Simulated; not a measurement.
Method: DFT PBE, scalar-relativistic, plane waves, PAW. All cells share a 420 eV cutoff and Γ-centred k meshes spaced at most about 0.3 Å⁻¹ (about 0.25 or finer for metals, 2π included). No spin polarisation.

Each guess is relaxed in cell and atoms at zero pressure, on a coarse mesh first where it starts far from rest and then on a converged one. The steps can't lower the symmetry of the start, but it can rise. Energies are static (0 K, no zero-point motion).

Two unrelaxed guesses for Mo2H3:

Guess 1.

```xyz
5
Lattice="2.6560 1.5334 2.1318 -2.6560 1.5334 2.1318 0.0000 -3.0669 2.1318" Properties=species:S:1:pos:R:3 pbc="T T T"
H     0.6640   -1.1501    3.1977
H     0.6640    1.1501    3.1977
H    -1.3280    0.0000    3.1977
Mo    0.0000    0.0000    1.5989
Mo    0.0000    0.0000    4.7966
```

Guess 2.

```xyz
5
Lattice="3.9029 0.0000 0.0000 0.0000 3.9029 0.0000 0.0000 0.0000 3.9029" Properties=species:S:1:pos:R:3 pbc="T T T"
H     1.9514    0.0000    0.0000
H     0.0000    1.9514    0.0000
H     0.0000    0.0000    1.9514
Mo    1.9514    1.9514    1.9514
Mo    0.0000    0.0000    0.0000
```

Question: Which guess leads to the lower structure, and by how much?

Answer: Guess 1 ends lower, by 217 meV/atom. Guess 1: R32 at 10.4 Å³/atom → R32 at 8.0 Å³/atom; Guess 2: Pm-3m at 11.9 Å³/atom → Pm-3m at 8.3 Å³/atom. Counting H atoms around Mo (those within 1.25 times the shortest such distance or 1.15 times the sum of covalent radii; a slash parts the counts of unlike sites), the end of guess 1 has Mo 6 and the end of guess 2 has Mo 6/12. End of guess 1. Conventional cell: a = 4.842 Å, c = 5.904 Å. H is surrounded by 4 Mo at 1.90–1.93 Å and 4 H at 2.08–2.11 Å; Mo has 6 H at 1.90–1.93 Å. End of guess 2. Conventional cell: a = 3.466 Å. H is surrounded by 2 Mo at 1.73 Å, 4 Mo at 2.45 Å and 8 H at 2.45 Å; Mo on its first site has 12 H at 2.45 Å; Mo on its second site is surrounded by 6 H at 1.73 Å.

Ends held by symmetry can be saddle points. Neither end is the lowest form computed: that has the La2O3 (A sesquioxide) type, space group P-3m1 (No. 164) and lies 294 meV/atom below the better end. Even the lowest of the cells shown lies +0.29 eV/atom against the elements. With hydrogen, zero-point motion can shift such differences by 10 meV/atom or more. Some structure types and database cells were kept out of the candidates from the start, so a known form may be missing.
